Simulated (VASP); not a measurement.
Crystal: SiTe2.

```
Si Te
1.0
     1.92866    1.11351    6.04128
    -1.92866    1.11351    6.04128
     0.00000   -2.22702    6.04128
Si Te
1 2
Cartesian
  0.0000 0.0000 -0.0223
  0.0000 0.0000 7.8083
  0.0000 0.0000 4.2966
```

The cell was built by a generator and needn't be a form met in nature.

Base run:

```yaml
Program: VASP 6.6.1
Functional: PBE
Potentials_or_basis: VASP PAW PBE potentials, release 64 (Si, Te)
Cutoff: 520 eV
k_mesh: 6 × 6 × 6
Occupations: fermi-dirac, width 0.02 eV
Spin: no spin polarisation
```

Its results: band gap on the k mesh none (metal or under the smearing width); pressure 1.1 GPa; largest force 0.066 eV/Å.

The run is repeated on the same cell with these changes: functional from PBE to HSE06; k mesh from 6 × 6 × 6 to 4 × 4 × 4. What comes out?

Band gap on the k mesh none (metal or under the smearing width); pressure -0.3 GPa; largest force 0.146 eV/Å.

Several settings changed at once, so the effect can't be laid on one alone.

Caveats: some runs use coarse meshes; the PAW data sets were made with another functional, which shifts forces and pressure a little (some runs).

Wall times with 3 atoms in the input: PBE single point, 39 s; HSE06 single point, 29 min. They ran on one MPI rank of Intel Xeon Platinum 8375C (Ice Lake). Launch command: `mpirun -np 1 vasp_std > vasp.out`. This isn't a like-for-like benchmark. The hosts were shared with other jobs, which can slow a run.
